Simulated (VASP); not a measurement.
Crystal: CeS.

```xyz
2
Lattice="0.0000 2.8830 2.8830 2.8830 0.0000 2.8830 2.8830 2.8830 0.0000" Properties=species:S:1:pos:R:3 pbc="T T T"
Ce    2.8830    2.8830    2.8830
S     0.0000    0.0000    0.0000
```

The cell comes from a database or a generator and needn't be the stable form of this composition.

Base run:

- Program: VASP 6.6.1
- Functional: PBE
- Potentials or basis: VASP PAW PBE potentials, release 64 (Ce, S)
- Cutoff: 520 eV
- k mesh: 6 × 6 × 6
- Occupations: gaussian, width 0.05 eV
- Spin: collinear spin, ferromagnetic start
- Starting moments: [1.0, 0.0] μB

Its results: pressure -2.5 GPa.

**Question.** The run is repeated on the same cell with these changes: further incar settings from ALGO = Normal; EDIFF = 1e-06 to ALGO = Normal; EDIFF = 1e-06; NBANDS = 20; fixed moment from none to 0 μB. What comes out?

**Answer.** Pressure -3.4 GPa.

Caveats: the magnetic or orbital state may not be the lowest; the total moment is fixed, so each spin has its own Fermi level (some runs).

Cost: of two timed runs behind this (PBE single point; inputs of 2 atoms), the shorter took 19 s of wall time and the longer 20 s, on one MPI rank of Intel Xeon 6975P-C (Granite Rapids). Launch command: `mpirun -np 1 vasp_std > vasp.out`. The hosts were shared, so the times are rough.
